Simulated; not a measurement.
TiSi₃O₈ on the sites of tetragonal HfO2 (relaxed group Pmm2) (no longer in that coordination) was relaxed with 3 functionals in a plane-wave code, cell and atoms free, the symmetry of the start kept (meshes: PBE 8×4×6, r2SCAN 8×4×4, PBEsol 8×4×4). No spin polarisation. The prototype was imposed, so other structures may be more stable.

The PBEsol result:
```
Ti Si O
1.0
     2.86978    0.00000    0.00000
     0.00000    6.37021    0.00000
     0.00000    0.00000    6.94239
Ti Si O
1 3 8
Direct
  0.00000 0.00000 0.92234
  0.50000 0.24895 0.55361
  0.00000 0.50000 0.96967
  0.50000 0.75105 0.55361
  0.50000 0.00000 0.67897
  0.50000 0.00000 0.07743
  0.00000 0.21580 0.43966
  0.00000 0.28485 0.83890
  0.50000 0.50000 0.59814
  0.50000 0.50000 0.08910
  0.00000 0.78420 0.43966
  0.00000 0.71515 0.83890
```

Space group Pmm2 (No. 25), orthorhombic; a = 2.870 Å, b = 6.370 Å, c = 6.942 Å in the conventional setting, 10.58 Å³ an atom. Around Ti lie 6 O at 1.79–2.22 Å and 2 Ti at 2.87 Å; around Si lie 4 O at 1.63–1.81 Å; around O lie 2 Si at 1.81 Å and 2 Ti at 2.22 Å; around O lie 2 Ti at 1.79 Å; around O lie 2 Si at 1.65 Å; around O lie 1 Si at 1.64 Å and 1 Ti at 1.90 Å; around Si lie 4 O at 1.64–1.66 Å; around O lie 2 Si at 1.63 Å (further sites aren't listed).

Question: Order the functionals by the relaxed volume, smallest first.
A. PBEsol
B. r2SCAN
C. PBE

Answer: B (10.34 Å³/atom), A (10.58 Å³/atom), C (11.50 Å³/atom).

Question: How does the cell change with PBE?

Answer: a = 2.896 Å, b = 6.341 Å, c = 7.514 Å; the volume differs by +8.7 % from PBEsol's. Around Ti lie 6 O at 1.81–2.30 Å and 2 Ti at 2.90 Å; around Si lie 4 O at 1.64–1.81 Å; around O lie 2 Si at 1.81 Å and 2 Ti at 2.30 Å (further sites aren't listed).

Question: How does the cell change with r2SCAN?

Answer: a = 2.886 Å, b = 6.262 Å, c = 6.870 Å; the volume differs by -2.2 % from PBEsol's. Around Ti lie 6 O at 1.80–2.30 Å and 2 Ti at 2.89 Å; around Si lie 4 O at 1.62–1.79 Å; around O lie 2 Si at 1.79 Å and 2 Ti at 2.30 Å (further sites aren't listed).

Question: Held at the r2SCAN cell, what mean stress does PBE find, and does its sign point to its own minimum?

Answer: Yes. PBE +6.34 GPa, and its relaxed volume is +11.1 % from r2SCAN's. Compression counts positive, so a positive stress asks for a larger cell.

Wall times with 12 atoms in the input: PBE band structure, 15 s; r2SCAN relaxation, 41 s; PBEsol relaxation, 60 s; PBE relaxation, 3.2 min. They ran on one NVIDIA H100 GPU, with 2 threads of AMD EPYC 7R13 (Zen 3). This isn't a like-for-like benchmark. The hosts were shared, so the times are rough. The program was a development build.
